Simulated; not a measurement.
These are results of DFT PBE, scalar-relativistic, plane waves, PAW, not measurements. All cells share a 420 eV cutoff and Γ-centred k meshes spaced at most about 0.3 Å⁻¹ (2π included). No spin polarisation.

All energies are static (0 K, no zero-point motion).

Two relaxed structures of HfHBr₃:

1.

```xyz
5
Lattice="3.4174 0.0000 0.0000 0.0000 5.0930 5.0841 0.0000 -5.0930 5.0841" Properties=species:S:1:pos:R:3 pbc="T T T"
Hf    0.0000    0.0000    5.7117
H     1.7087    0.0000    4.5941
Br    1.7087    2.1570    5.9039
Br    1.7087   -2.1570    5.9039
Br    0.0000    0.0000    8.1999
```

2.

```xyz
5
Lattice="4.4224 2.5533 4.7383 -4.4224 2.5533 4.7383 0.0000 -5.1066 4.7383" Properties=species:S:1:pos:R:3 pbc="T T T"
Hf    0.0000    0.0000   10.6114
H     0.0000    0.0000    8.7953
Br    2.3590   -1.3620    6.4857
Br    0.0000    2.7240    6.4857
Br   -2.3590   -1.3620    6.4857
```

Problem. Which is lower in energy, and by how much?

Solution. Cell 2 is lower, by 50 meV/atom. Cell 1 has space group Amm2 (No. 38), 35.4 Å³/atom and a gap of 1.42 eV on its mesh; cell 2 has space group R3m (No. 160), 64.2 Å³/atom and a gap of 4.32 eV. Counting Br or H atoms around Hf (for each partner element, those within 1.25 times its shortest distance or 1.15 times the sum of covalent radii, where it is the nearest in units of that sum or under 1.3), cell 1 has Hf 7 and cell 2 has Hf 4. In cell 1, Hf has 2 H at 2.04 Å, 1 Br at 2.49 Å and 4 Br at 2.76 Å; around H lie 2 Hf at 2.04 Å and 2 Br at 2.52 Å; Br on a site of symmetry m has 1 H at 2.52 Å and 2 Hf at 2.76 Å; 1 more site not described. In cell 2, around Hf lie 1 H at 1.82 Å and 3 Br at 2.46 Å; around H lies 1 Hf at 1.82 Å; Br has 1 Hf at 2.46 Å. Both come from invented guesses.

No dispersion correction is applied, so the spacing and binding between layers, chains or molecules are poorly described (Amm2, R3m), and this can change margins and order among such cells. These runs have no spin–orbit coupling, which can matter for Hf. Kohn–Sham gaps at this level usually fall short of measured ones. With hydrogen, zero-point motion can shift such differences by 10 meV/atom or more. Cells relaxed within their symmetry can be saddle points.
